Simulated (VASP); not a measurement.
# PdS2 in VASP: further runs, part 2 of 2

VASP 6.6.1.

### Step 3. Single point, PBE+D3(BJ) (the clean substrate in the cell of the map)

Input file INCAR:

```
SYSTEM = PdS2
PREC = Accurate ; ENCUT = 520
EDIFF = 1E-7 ; ISMEAR = 0
SIGMA = 0.05 ; LREAL = .FALSE.
LASPH = .TRUE. ; NELM = 60
ALGO = Normal ; ISIF = 2
LWAVE = .FALSE. ; LCHARG = .FALSE.
LDIPOL = .TRUE. ; IDIPOL = 3
DIPOL = 0.5 0.5 0.292 ; GGA = PE
IVDW = 12 ; NBANDS = 18
```

Input file KPOINTS:

```
Automatic mesh
0
G
  9 9 1
  0 0 0
```

Input file POSCAR:

```
PdS2
1.0
    3.5116056097      0.0000000000      0.0000000000
   -1.7558028048      3.0411396661      0.0000000000
    0.0000000000      0.0000000000     18.0156189120
Pd S
1 2
Direct
    0.0000000000      0.0000000000      0.2918472844
    0.3333333333      0.6666666667      0.3616650055
    0.6666666667      0.3333333333      0.2220295633
```

Potentials or basis: VASP PAW PBE potentials, release 64 (Pd, S).

The run is started by

```console
> cat potpaw_PBE.64/Pd/POTCAR potpaw_PBE.64/S/POTCAR > POTCAR
> mpirun -np 1 vasp_std > vasp.out
```

OUTCAR:

```text
SYSTEM = PdS2
   PREC = Accurate
   ENCUT = 520
   EDIFF = 1E-7
   ISMEAR = 0
   LREAL = .FALSE.
   LASPH = .TRUE.
   NELM = 60
   ISIF = 2
   GGA = PE
   IVDW = 12
 IVDW          = 12

 ion  position               nearest neighbor table
   1  0.000  0.000  0.292-   2 2.39   3 2.39   2 2.39   3 2.39   3 2.39   2 2.39
   2  0.333  0.667  0.362-   1 2.39   1 2.39   1 2.39
   3  0.667  0.333  0.222-   1 2.39   1 2.39   1 2.39

  LATTYP: Found a hexagonal cell.
 ALAT       =     3.5116056097
 C/A-ratio  =     5.1303081594

  Lattice vectors:

 A1 = (   3.5116056097,   0.0000000000,   0.0000000000)
 A2 = (  -1.7558028048,   3.0411396661,   0.0000000000)
 A3 = (   0.0000000000,   0.0000000000,  18.0156189120)

Analysis of symmetry for initial positions (statically):
=====================================================================
 Subroutine PRICEL returns:
 Original cell was already a primitive cell.

 Routine SETGRP: Setting up the symmetry group for a
 hexagonal supercell.

 Subroutine GETGRP returns: Found 12 space group operations
 (whereof  6 operations were pure point group operations)
[... 165 lines left out ...]
 fundamental gap:      1.2137803610
 Fermi energy:        -2.6271140976

 k-point     1 :       0.0000    0.0000    0.0000
  band No.  band energies     occupation
      1     -16.4676      2.00000
      2     -14.6894      2.00000
      3      -8.0804      2.00000
      4      -8.0804      2.00000
      5      -7.9351      2.00000
      6      -5.9390      2.00000
[... 229 lines left out ...]
      5      -7.3017      2.00000
      6      -6.4169      2.00000
[... 10 lines left out ...]
     17       6.7126      0.00000
     18       7.0614      0.00000

------------------------ aborting loop because EDIFF is reached ----------------------------------------

 vacuum level on the upper side and lower side of the slab       (xc-potential included)        -0.105        -0.106

 Edisp (eV)   -0.79020

 E8    (eV) :    -0.3334

  FORCE on cell =-STRESS in cart. coord.  units (eV):
  Direction    XX          YY          ZZ          XY          YZ          ZX
  --------------------------------------------------------------------------------------
  -------------------------------------------------------------------------------------
  Total      -0.13146    -0.13146    -0.09892    -0.00000     0.00000    -0.00000
  in kB      -1.09472    -1.09472    -0.82373    -0.00000     0.00000    -0.00000
  external pressure =       -1.00 kB  Pullay stress =        0.00 kB

 VOLUME and BASIS-vectors are now :
 -----------------------------------------------------------------------------
  energy-cutoff  :      520.00
  volume of cell :      192.39
      direct lattice vectors                 reciprocal lattice vectors
     3.511605610  0.000000000  0.000000000     0.284770020  0.164412048  0.000000000
    -1.755802805  3.041139666  0.000000000     0.000000000  0.328824096  0.000000000
     0.000000000  0.000000000 18.015618912     0.000000000  0.000000000  0.055507391

 POSITION                                       TOTAL-FORCE (eV/Angst)
 -----------------------------------------------------------------------------------
      0.00000      0.00000      5.25781         0.000000      0.000000     -0.000000
     -0.00000      2.02743      6.51562         0.000000     -0.000000     -0.027899
      1.75580      1.01371      4.00000        -0.000000      0.000000      0.027899
 -----------------------------------------------------------------------------------
    total drift:                                0.000000      0.000000      0.000005

  FREE ENERGIE OF THE ION-ELECTRON SYSTEM (eV)
  ---------------------------------------------------
  free  energy   TOTEN  =       -14.7693226854 eV

  energy  without entropy=      -14.7693226854  energy(sigma->0) =      -14.76932269

 vacuum level on the upper side and lower side of the slab         3.296         3.296
```

stdout:

```text
POSCAR found type information on POSCAR PdS
 POSCAR found :  2 types and       3 ions
 scaLAPACK will be used
 LDA part: xc-table for (Slater+PW92), standard interpolation
 POSCAR, INCAR and KPOINTS ok, starting setup
 FFT: planning ... GRIDC
 FFT: planning ... GRID_SOFT
 FFT: planning ... GRID
 WAVECAR not read
 entering main loop
```

Run time: 75 s. Hardware: 1 thread of Intel Xeon Platinum 8488C (Sapphire Rapids), shared host; peak memory 0.33 GiB.

Results:

- Free energy: -14.7693 eV
- Largest force: 0.028 eV/Å
- Band gap on the k mesh: 1.21 eV, indirect (least direct gap 1.45 eV)
- Dispersion energy per atom: -0.263 eV

Forces in eV/Å, atoms in the order of the input:
```
Pd   0.000  0.000  0.000
S    0.000  0.000 -0.028
S    0.000  0.000  0.028
```

### Step 4. Single point, PBE+D3(BJ)

This run uses another cell than the first one, of 101.77 Å³/atom, 0.893 times its volume.

Input file INCAR:

```
SYSTEM = PdS2
PREC     = Accurate       ! precision mode
ENCUT    = 520            ! plane-wave cutoff, eV
EDIFF    = 1E-6           ! SCF threshold, eV
ISMEAR   = 0              ! smearing method
SIGMA    = 0.1            ! smearing width, eV
LREAL    = .False.        ! projectors in reciprocal space
LASPH    = .True.         ! aspherical terms in the spheres
NELM     = 100            ! most SCF steps
ALGO     = Normal         ! electronic algorithm
ISIF     = 2              ! what is computed and relaxed
LWAVE    = .False.        ! write WAVECAR
LCHARG   = .False.        ! write CHGCAR
LDIPOL   = .True.       
IDIPOL   = 3            
DIPOL    = 0.5 0.5 0.500
GGA      = PE             ! functional
IVDW     = 12             ! dispersion correction
NBANDS   = 18             ! bands
```

Input file KPOINTS:

```
Automatic mesh
0
Gamma
  6 6 1
  0 0 0
```

Input file POSCAR:

```
PdS2
1.0
    3.3191534400      0.0000000000      0.0000000000
   -1.6595767200      2.8744711981      0.0000000000
    0.0000000000      0.0000000000     32.0000000000
Pd S
1 2
Direct
    0.0000000000      0.0000000000      0.5000000000
    0.3333333333      0.6666666667      0.5439871360
    0.6666666667      0.3333333333      0.4560128640
```

The run is started by

```console
> cat potpaw_PBE.64/Pd/POTCAR potpaw_PBE.64/S/POTCAR > POTCAR
> mpirun -np 1 vasp_std > vasp.out
```

It took 78 s on 1 thread of Intel Xeon Platinum 8488C (Sapphire Rapids), shared host; peak memory 0.46 GiB.

Results (log left out):

```
Free energy                : -14.5756 eV
Largest force              : 0.385 eV/Å
Band gap on the k mesh     : 0.86 eV, indirect (least direct gap 1.12 eV)
Dispersion energy per atom : -0.287 eV
```

Forces on the atoms (eV/Å):
```
Pd   0.000  0.000  0.000
S    0.000  0.000 -0.385
S    0.000  0.000  0.385
```

Levels at points of the mesh, in eV from the valence-band top:
| k point | band 9 | band 10 | band 11 | band 12 | band 13 | band 14 |
| --- | --- | --- | --- | --- | --- | --- |
| (0.00, 0.00, 0.00) | -1.69 | 0.00 | 0.00 | 2.23 | 2.23 | 5.06 |
| (0.50, 0.00, 0.00) | -2.22 | -1.88 | -1.59 | 1.81 | 1.85 | 5.67 |

### Step 5. Overview

```csv
cell,k mesh,smearing,gap on the mesh (eV),largest force (eV/Å)
"P-3m1, 113.91 Å³/atom",9 × 9 × 1,gaussian 0.02 eV,1.21,0.03
the clean substrate in the cell of the map,9 × 9 × 1,gaussian 0.05 eV,1.21,0.03
"P-3m1, 101.77 Å³/atom",6 × 6 × 1,gaussian 0.1 eV,0.86,0.38
```

Alike in all rows: task single point; level PBE+D3(BJ); potentials or basis VASP PAW PBE potentials, release 64 (Pd, S); no spin polarisation; cutoff (eV) 520.

Absolute energies hang on the potentials; compare differences alone.
